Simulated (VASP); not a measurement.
Slab: MgSe, a slab with vacuum.

```xyz
2
Lattice="4.2811 0.0000 0.0000 -2.1406 3.7076 0.0000 0.0000 0.0000 24.6000" Properties=species:S:1:pos:R:3 pbc="T T T"
Mg    0.0000    2.4717    8.2000
Se    2.1406    1.2359    8.2000
```

The cell was built by a generator and needn't be a form met in nature.

Base run:

```yaml
Program: VASP 6.6.1
Functional: PBE
Potentials_or_basis: VASP PAW PBE potentials, release 64 (Mg, Se)
Cutoff: 520 eV
k_mesh: 6 × 6 × 1
Occupations: gaussian, width 0.01 eV
Spin: no spin polarisation
```

Its results: band gap on the k mesh 2.80 eV, indirect (least direct gap 3.29 eV).

Task: The run is repeated on the same cell with these changes: functional from PBE to HSE06; further incar settings from ALGO = Normal; EDIFF = 1e-07; NBANDS = 11 to ALGO = Normal; EDIFF = 1e-06; NBANDS = 11. What comes out?

Result: Band gap on the k mesh 3.80 eV, indirect (least direct gap 4.27 eV).

A k mesh can miss the band edges.

Wall-clock times with 2 atoms in the input: PBE single point, 54 s; HSE06 single point, 5.2 min. They ran on one MPI rank of Intel Xeon Platinum 8259CL (Skylake/Cascade Lake). Launch command: `mpirun -np 1 vasp_std > vasp.out`. This isn't a like-for-like benchmark. The hosts were shared, so the times are rough.
